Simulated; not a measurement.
**CuF2: from the start to rest**

Wanted: the geometry at rest of CuF2 (a strained cell with displaced atoms), relaxing cell and atoms, and its electronic structure there.

Method: DFT, r2SCAN, with U_eff = 4.89 eV on Cu d, collinear spin, plane waves, PAW.

## Step 1: The cell

Cell: a = 3.499 Å, b = 4.422 Å, c = 4.690 Å, α = 86.57°, β = 79.82°, γ = 92.95°. Nearest neighbours (Å): Cu1: 4 F at 1.71 to 2.21; Cu2: 5 F at 1.65 to 2.14; F3: 3 Cu at 2.00 to 2.21; F4: 2 Cu at 1.65 to 1.71; F5: 2 Cu at 1.89 to 1.96; F6: 2 Cu at 1.89 to 2.14.

The coordinates stand in the input below.

It starts from an earlier solution of the starting cell (checkpoint.read).

## Step 2: Relaxing

input.yaml

```yaml
crystal:
  lattice:
    - [3.496636, -0.087846, 0.097316]
    - [-0.121296, 4.418153, 0.153029]
    - [0.704102, 0.139463, 4.634469]
  atoms:
    - { symbol: Cu, position: [0.983591, 0.982134, 0.012885] }
    - { symbol: Cu, position: [0.407202, 0.507703, 0.467272] }
    - { symbol: F, position: [0.936372, 0.330268, 0.33557] }
    - { symbol: F, position: [0.586343, 0.781368, 0.217014] }
    - { symbol: F, position: [0.00204, 0.711755, 0.715233] }
    - { symbol: F, position: [0.456058, 0.148827, 0.783279] }
kpoints:
  mp_grid: { grid: [5, 4, 4], shift: [0.0, 0.0, 0.0] }
magnetization:
  spin_polarized: true
scf:
  occupations: { method: fermi_dirac, width: 0.05 }
  lower_state_search: "off"
hamiltonian:
  pseudopotentials: { kind: paw }
  xc: r2scan
  hubbard:
    projectors: all-electron-ortho-atomic
    sites: [{ species: Cu, l: d, u_eff: 4.89 }]
basis:
  ecutwfc: 500
  fft_grid_basis: typed
relax:
  max_steps: 60
  cell: { p_target: 0.0 }
output:
  forces: true
  stress: true
  eigenvalues: true
  bader: false
  populations: true
  elf: true
  write_potential: true
  volumetric_format: npy
  dos:
    e_range: [-12, 8]
    de: 0.05
    projected: { site_lists: { Cu: [Cu], F: [F] } }
checkpoint:
  read: saved_state
```

On the command line:

```bash
$ dft run input.yaml --threads 2 --pin off --max-ram 4096MiB --backend cpu --events-out ev --progress --plain --runs-dir out
```

Log (excerpt; [...] marks lines left out):

```text
Warning: RAYON_NUM_THREADS=2 ignored (pool sized by the plan → 2); use --threads N
Cu: projections on atomic orbitals take those of the free atom [Ne] 3s2 3p6 3d10 4s1, of charge +0.00 (hamiltonian.pseudopotentials.projection_atoms); the dataset's partial waves leave at most 2.0e-6 of an orbital's norm unspanned inside its sphere
F: projections on atomic orbitals take those of the free atom [He] 2s2 2p5, of charge +0.00 (hamiltonian.pseudopotentials.projection_atoms); the dataset's partial waves leave at most 1.6e-8 of an orbital's norm unspanned inside its sphere
[...]
Pseudopotentials: kind: paw
Pseudopotential: Cu, paw, valence charge 19, recommended cutoff 500 eV (meta_gga), Cu.paw
Pseudopotential: F, paw, valence charge 7, recommended cutoff 500 eV (meta_gga), F.paw
Functional definition: r2SCAN
[...]
Crystal: 6 atoms, lattice volume = 71.159 Å³
Basis set: ecut = 500 eV, 1813 PW (Γ), exchange–correlation on 108×144×144 points (64 copies of the dense FFT grid, shifted against one another)
Bands: 40, of which v1, the nominal top of the filled ones, is band 33 counted from 1 (32 counted from 0)
Symmetry: 1 space group operations
Space group: P1 (ITA 1), of the structure as read, at distance tolerance 4.1e-5 Å
k-points: 42 of 80 (time reversal used)
[...]
SCF iter   1: F=-16498.001668 eV  HF=-16497.332142 eV  |F-HF|=6.70e-1  |Δ(HF+E_count)|=         —  Δρ=1.43e-2 (↑1.42e-2 ↓1.43e-2)  dr2=2.06e-2  dr2_τ=1.09e-2  dr2_m=5.26e-2  M=0.000 μB ∫|m|=1.922 μB  β_m=0.30  ethr=3.08e-5  ⟨swp⟩=2.0  Hψ=18899  notcnv=0
[...]
spin=Collinear: Resta preconditioning applied to the charge; magnetization (m = ρ↑ − ρ↓) channel mixes plain (no charge-response kernel on spin).
[...]
relax step   1: F+E_penalty+E_count = -16498.03156092 eV  Δ(F+E_penalty+E_count) = +0.000e0 eV  max|allowed force component| = 4.394e0 eV/Å  Δτ_max = 0.0000 Å  P = +8.255 GPa  Ω = 71.159 Å³  (11 SCF iters, dr2 threshold 1.00e-7 eV, accepted)
[...]
relax step   2: F+E_penalty+E_count = -16498.95968319 eV  Δ(F+E_penalty+E_count) = -9.281e-1 eV  max|allowed force component| = 2.727e0 eV/Å  Δτ_max = 0.1602 Å  P = +3.031 GPa  Ω = 71.143 Å³  energy of the carried Pulay correction = +1.835e-5 eV  (15 SCF iters, dr2 threshold 6.00e-7 eV, accepted)
[...]
spin=Collinear: Resta preconditioning applied to the charge; magnetization (m = ρ↑ − ρ↓) channel mixes plain (no charge-response kernel on spin).
[...]
SCF iter   8: F=-16499.685776 eV  HF=-16499.685906 eV  |F-HF|=1.30e-4  |Δ(HF+E_count)|=   1.51e-3  Δρ=7.10e-4 (↑7.10e-4 ↓6.61e-4)  dr2=6.62e-4  dr2_τ=1.19e-5  dr2_m=1.34e-5  M=0.000 μB ∫|m|=1.953 μB  β_m=0.98  ethr=2.56e-6  ⟨swp⟩=2.0  Hψ=6378  notcnv=0  defer=119
```

## Step 3: The output, continued

Output, continued:

```text
SCF iter   9: F=-16499.685944 eV  HF=-16499.686127 eV  |F-HF|=1.83e-4  |Δ(HF+E_count)|=   2.20e-4  Δρ=3.98e-4 (↑3.98e-4 ↓3.89e-4)  dr2=2.26e-4  dr2_τ=3.00e-6  dr2_m=2.46e-6  M=0.000 μB ∫|m|=1.953 μB  β_m=0.83  ethr=1.00e-6  ⟨swp⟩=2.0  Hψ=6160  notcnv=0  defer=119
SCF iter  10: F=-16499.686078 eV  HF=-16499.686100 eV  |F-HF|=2.21e-5  |Δ(HF+E_count)|=   2.64e-5  Δρ=1.44e-4 (↑1.43e-4 ↓1.44e-4)  dr2=2.90e-5  dr2_τ=2.88e-7  dr2_m=1.65e-6  M=0.000 μB ∫|m|=1.954 μB  β_m=0.85  ethr=3.42e-7  ⟨swp⟩=2.0  Hψ=5980  notcnv=0  defer=119
SCF iter  11: F=-16499.686102 eV  HF=-16499.686109 eV  |F-HF|=6.53e-6  |Δ(HF+E_count)|=   8.27e-6  Δρ=9.08e-5 (↑8.95e-5 ↓9.08e-5)  dr2=1.01e-5  dr2_τ=1.83e-7  dr2_m=5.69e-7  M=0.000 μB ∫|m|=1.954 μB  β_m=0.83  ethr=4.39e-8  ⟨swp⟩=2.0  Hψ=6057  notcnv=0  defer=119
SCF iter  12: F=-16499.686114 eV  HF=-16499.686112 eV  |F-HF|=2.07e-6  |Δ(HF+E_count)|=   3.44e-6  Δρ=4.37e-5 (↑1.51e-5 ↓4.37e-5)  dr2=6.12e-7  dr2_τ=1.34e-8  dr2_m=2.66e-7  M=0.000 μB ∫|m|=1.954 μB  β_m=0.91  ethr=1.53e-8  ⟨swp⟩=2.0  Hψ=5324  notcnv=0  defer=121
SCF iter  13: F=-16499.686118 eV  HF=-16499.686117 eV  |F-HF|=1.11e-6  |Δ(HF+E_count)|=   5.28e-6  Δρ=3.37e-5 (↑1.27e-5 ↓3.37e-5)  dr2=3.44e-7  dr2_τ=6.02e-9  dr2_m=1.59e-7  M=0.000 μB ∫|m|=1.954 μB  β_m=0.96  ethr=9.09e-10  ⟨swp⟩=13.5  Hψ=29287  notcnv=0
SCF iter  14: F=-16499.686123 eV  HF=-16499.686123 eV  |F-HF|=3.80e-7  |Δ(HF+E_count)|=   5.89e-6  Δρ=2.65e-5 (↑2.17e-5 ↓2.65e-5)  dr2=7.66e-7  dr2_τ=1.68e-8  dr2_m=2.93e-8  M=0.000 μB ∫|m|=1.954 μB  β_m=0.92  ethr=5.21e-10  ⟨swp⟩=11.1  Hψ=27921  notcnv=0
SCF iter  15: F=-16499.686124 eV  HF=-16499.686124 eV  |F-HF|=8.19e-8  |Δ(HF+E_count)|=   1.04e-6  Δρ=1.21e-5 (↑1.19e-5 ↓1.21e-5)  dr2=2.04e-7  dr2_τ=4.71e-9  dr2_m=5.36e-9  M=0.000 μB ∫|m|=1.954 μB  ethr=5.21e-10  ⟨swp⟩=8.1  Hψ=27457  notcnv=0
SCF 3 converged in 15 iterations: F = -16499.686124 eV  dr2 = 2.04e-7
relax step   3: F+E_penalty+E_count = -16499.68612416 eV  Δ(F+E_penalty+E_count) = -7.264e-1 eV  max|allowed force component| = 6.663e-1 eV/Å  Δτ_max = 0.2000 Å  P = +0.131 GPa  Ω = 69.154 Å³  energy of the carried Pulay correction = +2.400e-3 eV  (15 SCF iters, dr2 threshold 6.00e-7 eV, accepted)
[... from here on, the SCF cycles and remarks between the steps are left out ...]
relax step   4: F+E_penalty+E_count = -16499.68800690 eV  Δ(F+E_penalty+E_count) = -1.883e-3 eV  max|allowed force component| = 2.999e-1 eV/Å  Δτ_max = 0.1846 Å  P = +1.303 GPa  Ω = 66.650 Å³  energy of the carried Pulay correction = +5.566e-3 eV  (18 SCF iters, dr2 threshold 6.00e-7 eV, rejected (line search))
relax step   5: F+E_penalty+E_count = -16499.74712355 eV  Δ(F+E_penalty+E_count) = -6.100e-2 eV  max|allowed force component| = 9.904e-2 eV/Å  Δτ_max = 0.0974 Å  P = -0.396 GPa  Ω = 68.450 Å³  energy of the carried Pulay correction = +3.270e-3 eV  (24 SCF iters, accepted)
relax step   6: F+E_penalty+E_count = -16499.74922299 eV  Δ(F+E_penalty+E_count) = -2.099e-3 eV  max|allowed force component| = 7.049e-2 eV/Å  Δτ_max = 0.0184 Å  P = -0.151 GPa  Ω = 68.425 Å³  energy of the carried Pulay correction = +3.301e-3 eV  (9 SCF iters, dr2 threshold 6.00e-7 eV, accepted)
relax step   7: F+E_penalty+E_count = -16499.75078398 eV  Δ(F+E_penalty+E_count) = -1.561e-3 eV  max|allowed force component| = 8.486e-3 eV/Å  Δτ_max = 0.0120 Å  P = +0.016 GPa  Ω = 68.295 Å³  energy of the carried Pulay correction = +3.463e-3 eV  (10 SCF iters, dr2 threshold 4.47e-7 eV, accepted)
relax step   8: F+E_penalty+E_count = -16499.75077043 eV  Δ(F+E_penalty+E_count) = +1.355e-5 eV  max|allowed force component| = 1.321e-2 eV/Å  Δτ_max = 0.0037 Å  P = -0.013 GPa  Ω = 68.321 Å³  energy of the carried Pulay correction = +3.432e-3 eV  (11 SCF iters, dr2 threshold 3.27e-8 eV, accepted)
relax step   9: F+E_penalty+E_count = -16499.75082847 eV  Δ(F+E_penalty+E_count) = -5.804e-5 eV  max|allowed force component| = 3.815e-4 eV/Å  Δτ_max = 0.0018 Å  P = +0.006 GPa  Ω = 68.303 Å³  energy of the carried Pulay correction = +3.454e-3 eV  (9 SCF iters, dr2 threshold 2.00e-8 eV, accepted)
relax step  10: F+E_penalty+E_count = -16499.74676805 eV  Δ(F+E_penalty+E_count) = +4.060e-3 eV  max|allowed force component| = 1.022e-3 eV/Å  Δτ_max = 0.0000 Å  P = +0.000 GPa  Ω = 68.303 Å³  stress off target by 1.63e-2 GPa  SCF on the basis re-selected at this cell (its energy is not comparable with the rows above)  (12 SCF iters)
basis re-selected at this cell: Δ(F+E_penalty+E_count) = +4.060e-3 eV, ΔP = -0.006 GPa vs the last step (what re-selecting the basis moved, of the pressure what is left beyond the Pulay correction that the steps carried, after the strain that the cell walked since its last selection, with what the two solves' SCF thresholds leave and, on support functions, any second-order correction that the steps lacked; it is no measure of the basis error at this ecutwfc). The dense FFT grid was sized anew with the basis: this SCF ran on 25×36×36 points, the steps before it on 27×36×36, so part of this shift can come from that change (see relax.cell in the input reference). This SCF's stress stands 1.63e-2 GPa from its target on what of the cell is left free (relax.cell.stress_tol is 5.00e-2 GPa) and its largest allowed force component is 1.02e-3 eV/Å (relax.f_tol is 1.00e-2 eV/Å): within both
SCF converged after 12 iterations
Magnetization: 0.0000 μB (33.0000 up, 33.0000 down)
Absolute magnetization: 1.9297 μB (∫|ρ↑−ρ↓|, with the PAW one-centre terms)
Spin contamination: 0.9856 ħ² per cell (⟨S²⟩ above its minimum at these occupations)
Per-site moments (μB) at R_I (Å): [(-0.8253169362230238, 0.7875846248207137), (0.8253156130128071, 0.7876893879922454), (-0.004576415862329578, 0.7875846248207137), (0.0046013609771157985, 0.7876893879922454), (-0.004576882168726834, 0.7875914465759634), (0.00460272870690402, 0.7876962542388004)]
Free energy (F): -16499.746768 eV
Harris-Foulkes:  -16499.746768 eV  (|F-HF|=2.55e-11)
Internal energy: -16499.746768 eV  (E = F + TS)
E sigma→0 (E₀):  -16499.746768 eV
Fermi energy:    6.205489 eV
--- Per-component energies (eV) ---
  E_band       = -1326.784542
  E_kinetic    = 1417.711638
  E_local      = -12578.621460  (includes V_loc(G=0)·N_el)
  E_nonlocal   = 1077.234937
  E_hartree    = 5346.180326
  E_xc         = -479.806183
  E_vxc        = -704.854985  (∫ρ·V_xc dr)
  E_hubbard    = 0.970324  (on-site DFT+U / exact-exchange correction)
  E_vhub       = -42.681830  (the Hubbard potential's part of the band-sum identity)
  E_paw        = -4158.489359  (= ΣΔE_a)
  E_vpaw       = -1237.907591  (= ΣTr[D̂ρ^β])
  E_aug_tail   = 0.004534  (compensation charges beyond the density's cutoff)
  E_vtau       = 49.969751  (kinetic-family band-sum trace: ∫τ·v_τ [+ j·A + Jᵃ·Aᵃ] dr)
  E_ewald      = -7124.203744
  E_core_change = -0.727782  (= ΣΔE_core)
  E_smearing   = -0.000000  (= −TS)
  E_closure    = 0.000000  (closes the sum)
  Σ components = -16499.746768   (vs F -16499.746768, Δ=0.00e0)
--- Forces (eV/Å), atoms counted from 1 ---
  atom   1  Cu     0.00019332     0.00000922    -0.00018511
  atom   2  Cu    -0.00018570    -0.00015261     0.00012619
  atom   3  F     -0.00031908     0.00012265    -0.00064204
  atom   4  F      0.00061819    -0.00097829     0.00076310
  atom   5  F      0.00050497    -0.00002252     0.00056051
  atom   6  F     -0.00080974     0.00102216    -0.00062158
  max |Σ_I F_I| component: 1.95e-6 eV/Å
--- Stress (GPa, compression-positive) ---
        0.000053      -0.008444      -0.003328
       -0.008442      -0.002245       0.011939
       -0.003150       0.011945       0.002572
  P = ⅓ Tr σ = 0.0001 GPa (0.001 kbar)
--- Band table (eV; the first three rows and the last of 84) ---
  k-point 0 ↑: bands = ["-111.3591", "-109.7540", "-67.9002", "-67.5901", "-65.9153", "-65.6990", "-65.6847", "-65.4500", "-18.5520", "-17.7826", "-17.7656", "-17.7386", "-2.2214", "-1.7297", "-1.0152", "-0.5423", "-0.1317", "0.4465", "0.7820", "0.9369", "1.0646", "1.0792", "1.2200", "1.5928", "1.8774", "2.5962", "2.8637", "2.9303", "2.9582", "2.9783", "3.3695", "3.9763", "4.3631", "8.4198", "9.7428", "15.3235", "15.4364", "16.3280", "19.4477", "20.0464"]
[... 3 lines left out ...]
Occupation matrices written to <dir>
--- Relaxed structure (9 steps of the walk, 8 accepted, 1 SCFs on fresh bases) ---
  F+E_penalty+E_count = -16499.74676805 eV   max|allowed force component| = 1.022e-3 eV/Å   (the final SCF, on the basis selected at the relaxed cell)
  cell:  # Å, volume = 68.3031 Å³
    - [3.2946686101899565, 0.0008281887341678395, -0.018111755860719253]
    - [9.95269746808837e-5, 4.543114603439628, 3.8562644745748775e-5]
    - [0.5125265198876959, -0.0004226741959718894, 4.560443069524819]
  atoms:
    - { symbol: Cu, position: [0.978594713941732, 0.9936783633400168, 0.0052092949356108255] }
    - { symbol: Cu, position: [0.4786091755539418, 0.4936815539790585, 0.5052103956165609] }
    - { symbol: F, position: [0.9446034851976025, 0.2939207181385716, 0.2979344674697611] }
    - { symbol: F, position: [0.5126199193910793, 0.7939752354699158, 0.21251997991096144] }
    - { symbol: F, position: [0.012594793147977942, 0.6934266836167869, 0.712488263402128] }
    - { symbol: F, position: [0.4445839127676655, 0.19337244545564958, 0.7978905986649772] }
--- Löwdin populations: 6 sites ---
  site symbol       q [e]    m [muB]
     0     Cu     17.5360    -0.8004
     1     Cu     17.5360     0.8003
     2      F      7.6617    -0.0058
     3      F      7.6618     0.0059
     4      F      7.6617    -0.0058
     5      F      7.6618     0.0059
  spilling = 0.004259 (of n_electrons = 66.000000)
```

Wall time 4.4 min (2 threads of Intel Xeon Platinum 8488C (Sapphire Rapids), shared host); peak memory 0.82 GiB.

Relaxation path:

| step | energy from step 1 (eV/cell) | largest force component (eV/Å) | pressure (GPa) | volume (Å³) |
| --- | --- | --- | --- | --- |
| 1 | 0.0000 | 4.3941 | 8.26 | 71.16 |
| 2 | -0.9281 | 2.7267 | 3.03 | 71.14 |
| 3 | -1.6546 | 0.6663 | 0.13 | 69.15 |
| 4x | -1.6564 | 0.2999 | 1.30 | 66.65 |
| 5 | -1.7156 | 0.0990 | -0.40 | 68.45 |
| 6 | -1.7177 | 0.0705 | -0.15 | 68.43 |
| 7 | -1.7192 | 0.0085 | 0.02 | 68.30 |
| 8 | -1.7192 | 0.0132 | -0.01 | 68.32 |
| 9 | -1.7193 | 0.0004 | 0.01 | 68.30 |
| 10 | -1.7152 | 0.0010 | 0.00 | 68.30 |

Step 1 is the start. Step 10 repeats the geometry before on a plane-wave basis chosen anew for that cell, so the energy can jump there without any move; the table keeps such jumps. 1 step was tried and not accepted (marked x).

| input's cell | before | after | change |
| --- | --- | --- | --- |
| a (Å) | 3.499 | 3.295 | -5.8 % |
| b (Å) | 4.422 | 4.543 | +2.7 % |
| c (Å) | 4.690 | 4.589 | -2.1 % |
| α (°) | 86.57 | 90.00 | +3.43° |
| β (°) | 79.82 | 83.90 | +4.08° |
| γ (°) | 92.95 | 89.98 | -2.97° |
| volume (Å³/atom) | 11.86 | 11.38 | -4.0 % |

Largest move: Cu2, 0.31 Å, apart from the change of the cell.

## Step 4: Density of states

States per cell by energy window, from dos.tsv and pdos.tsv (tetrahedra; eV from the Fermi level):

| from | to | total | up | down | Cu d | F p |
| --- | --- | --- | --- | --- | --- | --- |
| -9.0 | -8.0 | 2.00 | 1.00 | 1.00 | 1.37 | 0.57 |
| -8.0 | -7.0 | 2.38 | 1.19 | 1.19 | 0.89 | 1.34 |
| -7.0 | -6.0 | 6.87 | 3.44 | 3.44 | 3.89 | 2.85 |
| -6.0 | -5.0 | 8.30 | 4.16 | 4.15 | 4.64 | 3.50 |
| -5.0 | -4.0 | 7.15 | 3.58 | 3.58 | 3.35 | 3.60 |
| -4.0 | -3.0 | 9.21 | 4.60 | 4.59 | 2.19 | 6.84 |
| -3.0 | -2.0 | 5.86 | 2.93 | 2.94 | 1.70 | 4.08 |
| -2.0 | -1.0 | 0.22 | 0.11 | 0.11 | 0.09 | 0.13 |
| -1.0 | 0.0 | 0.00 | 0.00 | 0.00 | 0.00 | 0.00 |
| 0.0 | 1.0 | 0.00 | 0.00 | 0.00 | 0.00 | 0.00 |
| 1.0 | 2.0 | 0.15 | 0.08 | 0.08 | 0.13 | 0.02 |
| 2.0 | 3.0 | 1.85 | 0.92 | 0.92 | 1.49 | 0.30 |
| 3.0 | 4.0 | 0.00 | 0.00 | 0.00 | 0.00 | 0.00 |
| 4.0 | 5.0 | 0.14 | 0.07 | 0.07 | 0.00 | 0.01 |
| 5.0 | 6.0 | 0.36 | 0.18 | 0.18 | 0.00 | 0.04 |

On the mesh the valence top lies at -1.84 eV and the conduction bottom at 1.82 eV on this scale.

## Step 5: Populations, charges, moments

By element, from the tables in the log (a charge is positive for electrons lost): Löwdin charges also hold the electrons that the projection spills.

| element | atoms | Löwdin charge (e) | sphere moment, size (μB) |
| --- | --- | --- | --- |
| Cu | 2 | +1.46 | 0.82 |
| F | 4 | -0.66 | 0.01 |

The Löwdin projection spills 0.4 % of the electrons and depends on the orbitals chosen; where it disagrees with Bader's partition, neither is an observable.

Occupation eigenvalues of the Hubbard shells:

| atom | shell | spin | eigenvalues |
| --- | --- | --- | --- |
| Cu1 | d | up | 0.18 0.99 0.99 1.00 1.00 |
| Cu1 | d | down | 0.99 0.99 0.99 1.00 1.00 |
| Cu2 | d | up | 0.99 0.99 0.99 1.00 1.00 |
| Cu2 | d | down | 0.18 0.99 0.99 1.00 1.00 |

The main site moments: Cu1 down, Cu2 up.

## Step 6: Maps of the fields

Maps in the plane spanned by b and c at height 0.979 along a (axes of the input's cell), one cell: b runs left to right (14 points from zero), c bottom to top (14 points), 90° apart. These are the smooth PAW fields, not the true ones near the nuclei.

Valence density. Values in e/Å³, 14 rows by 14 columns:
```
22.10  8.46  1.28  0.20  0.07  0.03  0.03  0.05  0.12  0.23  0.30  0.39  1.55 10.20
 2.31  1.26  0.33  0.11  0.05  0.03  0.05  0.14  0.47  1.15  1.43  0.90  0.57  1.31
 0.26  0.20  0.11  0.06  0.04  0.03  0.07  0.30  1.52  5.84  7.10  2.93  0.75  0.31
 0.09  0.06  0.05  0.04  0.03  0.04  0.09  0.42  2.50 10.20 12.60  5.12  0.91  0.21
 0.04  0.03  0.03  0.03  0.03  0.04  0.09  0.32  1.46  5.41  7.23  2.84  0.59  0.13
 0.03  0.02  0.03  0.06  0.07  0.07  0.09  0.17  0.47  1.10  1.32  0.70  0.22  0.07
 0.02  0.04  0.10  0.21  0.31  0.26  0.15  0.11  0.15  0.22  0.24  0.16  0.07  0.03
 0.03  0.09  0.33  1.03  1.78  1.24  0.46  0.15  0.08  0.06  0.06  0.04  0.03  0.02
 0.06  0.18  0.87  4.28  8.77  5.37  1.25  0.26  0.07  0.04  0.03  0.03  0.03  0.03
 0.11  0.27  1.22  6.42 12.90  8.68  1.77  0.31  0.07  0.03  0.03  0.04  0.06  0.07
 0.34  0.36  0.87  3.10  6.22  4.06  1.00  0.21  0.06  0.03  0.04  0.08  0.14  0.26
 3.19  1.43  0.57  0.83  1.14  0.81  0.31  0.10  0.04  0.03  0.06  0.15  0.52  2.06
28.90  9.76  1.30  0.33  0.24  0.17  0.09  0.04  0.03  0.04  0.08  0.28  2.15 14.10
69.20 21.90  2.34  0.27  0.10  0.05  0.03  0.03  0.04  0.07  0.12  0.37  3.47 30.20
```

Spin density. Values in e/Å³, 14 rows by 14 columns:
```
-0.99 -0.23  0.00  0.00  0.00  0.00  0.00  0.00  0.00  0.00  0.00 -0.01 -0.32 -1.24
-0.02  0.00 -0.01  0.00  0.00  0.00  0.00  0.00  0.00 -0.01  0.00  0.01 -0.06 -0.23
 0.00  0.00  0.00  0.00  0.00  0.00  0.00  0.00  0.00 -0.01 -0.10 -0.02  0.01  0.00
 0.00  0.00  0.00  0.00  0.00  0.00  0.00  0.00 -0.01 -0.03 -0.04 -0.05  0.00  0.00
 0.00  0.00  0.00  0.00  0.00  0.00  0.00  0.00 -0.01 -0.06 -0.01 -0.01  0.00  0.00
 0.00  0.00  0.00  0.00  0.00  0.00  0.00  0.00 -0.01 -0.01  0.00  0.00  0.00  0.00
 0.00  0.00  0.00  0.00  0.00  0.00  0.00  0.00  0.00  0.00  0.00  0.00  0.00  0.00
 0.00  0.00  0.00  0.00  0.00 -0.01 -0.01  0.00  0.00  0.00  0.00  0.00  0.00  0.00
 0.00  0.00  0.00 -0.01 -0.02 -0.06 -0.01  0.00  0.00  0.00  0.00  0.00  0.00  0.00
 0.00  0.00  0.00 -0.07 -0.04 -0.02  0.00  0.00  0.00  0.00  0.00  0.00  0.00  0.00
 0.00 -0.01  0.01 -0.02 -0.07 -0.01  0.00  0.00  0.00  0.00  0.00  0.00  0.00  0.00
-0.10 -0.31 -0.05  0.01  0.00  0.00  0.00  0.00  0.00  0.00  0.00  0.00 -0.01  0.00
-1.56 -1.21 -0.22  0.00  0.00  0.00  0.00  0.00  0.00  0.00  0.00  0.00 -0.01 -0.45
-3.76 -1.05 -0.02  0.00  0.00  0.00  0.00  0.00  0.00  0.00  0.00  0.00 -0.10 -1.68
```

Atoms within 0.2 Å of the plane, in fractions of b and c: Cu at (0.99, 0.01), F at (0.29, 0.30), F at (0.69, 0.71).

At the density minimum on some short contacts:

| contact | length (Å) | minimum at (fraction) | density (e/Å³) | ELF |
| --- | --- | --- | --- | --- |
| Cu1–F3 | 1.909 | deep in a PAW sphere | – | – |

```
fraction  Cu1–F3
     0.2    17.6
     0.3    4.28
     0.4    1.05
     0.5   0.584
     0.6       1
     0.7     2.5
     0.8    6.33
```

(Smooth valence density in e/Å³ at fractions of each contact.)

## Step 7: Results

```
                            quantity                                                                      value
                               moves                                                                          7
                       energy gained                                                             286.5 meV/atom
                        largest move                                                               0.31 Å (Cu2)
space group (0.01 Å), before / after                                                                P1 / P2_1/c
                                cell  a = 3.295 Å, b = 4.543 Å, c = 4.589 Å, α = 90.00°, β = 83.90°, γ = 89.98°
                              volume                                                     11.38 Å³/atom (-4.0 %)
                 pressure at the end                                                                   0.00 GPa
                          gap (mesh)                                                          3.66 eV, indirect
                    least direct gap                                                                    3.87 eV
                          net moment                                                           0.00 μB per cell
                      largest moment                                                     0.82 μB on Cu (sphere)
```

What this shows: The volume shrank by 4.0 %, and the largest move of an atom is 0.31 Å apart from the change of the cell; the energy fell by 286.5 meV per atom. The shape changed more than that tells: the edges moved by -6, +3, -2 %. Within 0.01 Å the space group went from P1 to P2_1/c. There is a gap of 3.66 eV, with the least direct gap at 3.87 eV; within 0.7 eV of the edges the states project mainly on F p (60 %) and Cu d (38 %) below and Cu d (81 %) and F p (16 %) above. Spin sits mostly on Cu (0.82 μB); the arrangement is compensated, with 0.00 μB net per cell.

Caveats: one start, so the state may not be the lowest.
